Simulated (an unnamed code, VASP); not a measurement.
# One calculation of BN, two programs

Contents of POSCAR:

```
BN
1.0
    2.6304372260      0.0000000000      0.0000000000
   -1.3152186130      2.2780254608      0.0000000000
    0.0000000000      0.0000000000     28.0000000000
B N
1 1
Direct
    0.3333333333      0.6666666667      0.5055357143
    0.6666666667      0.3333333333      0.4944642857
```

INCAR.step1

```
SYSTEM = BN
PREC = Accurate ; ENCUT = 520
ISMEAR = 0 ; SIGMA = 0.1
LREAL = .FALSE. ; LASPH = .TRUE.
NELM = 60 ; LDIPOL = .TRUE.
IDIPOL = 3 ; DIPOL = 0.5 0.5 0.500
NBANDS = 11 ; GGA = PE
ALGO = Normal ; EDIFF = 1E-4
LWAVE = .TRUE. ; LCHARG = .FALSE.
```

Contents of INCAR.step2:

```
SYSTEM = BN
PREC = Accurate ; ENCUT = 520
EDIFF = 1E-7 ; ISMEAR = 0
SIGMA = 0.1 ; LREAL = .FALSE.
LASPH = .TRUE. ; NELM = 60
ALGO = Normal ; ISIF = 2
LWAVE = .FALSE. ; LCHARG = .TRUE.
LDIPOL = .TRUE. ; IDIPOL = 3
DIPOL = 0.5 0.5 0.500 ; METAGGA = R2SCAN
LMIXTAU = .TRUE. ; LELF = .TRUE.
LVHAR = .TRUE. ; LVACPOTAV = .TRUE.
NBANDS = 11 ; ISTART = 1
```

Contents of KPOINTS:

```
Automatic mesh
0
G
  9 9 1
  0 0 0
```

Input for the unnamed code:

```yaml
crystal:
  lattice:
    - [2.630437226, 0.0, 0.0]
    - [-1.315218613, 2.2780254608, 0.0]
    - [0.0, 0.0, 28.0]
  atoms:
    - { symbol: B, position: [0.3333333333, 0.6666666667, 0.5055357143] }
    - { symbol: "N", position: [0.6666666667, 0.3333333333, 0.4944642857] }
  periodic: [true, true, false]
basis:
  ecutwfc: 500
kpoints:
  mp_grid: { grid: [9, 9, 1] }
hamiltonian:
  xc: r2scan
scf:
  occupations: { method: gaussian, width: 0.1 }
output:
  forces: true
  stress: true
  eigenvalues: true
```

The cell was built by a generator and needn't be a form met in nature.

Alike in both runs: task single point; functional r2SCAN; k mesh 9 × 9 × 1; occupations gaussian, width 0.1 eV; no spin polarisation.

|  | VASP | unnamed code |
| --- | --- | --- |
| version | VASP 6.6.1 | unnamed code |
| potentials or method | VASP PAW PBE potentials, release 64 (B, N) | scalar-relativistic, plane waves, PAW |
| plane-wave cutoff (eV) | 520 | 500 |
| valence electrons in the cell | 8 | 8 |

```tsv
	VASP	unnamed code	unnamed code less VASP
gap on the k mesh at the Fermi level (eV)	4.19	4.20	+0.009
least direct gap on the mesh (eV)	4.40	4.37	-0.025
rms of the force components (eV/Å)	2.703	2.706	+0.0026
```

Atom by atom the forces differ by 0.003 eV/Å (rms over components).

Caveats: the PAW data sets were made with another functional, which shifts forces and pressure a little (VASP). r2SCAN opens gaps a little over a GGA but as a rule still falls short of measured ones.

How long it took:

- unnamed code: 2.9 s of wall time on 4 threads of an Arm Neoverse V1, started by `dft run input.yaml --threads 4 --pin off --max-ram 12288MiB --backend cpu --events-out ev --progress --plain --runs-dir out`.

Each time is that of a single run on a host shared with other jobs, which can slow it. A time includes anything else that the run computed. The unnamed code was a development build. These times show the scale of the cost.
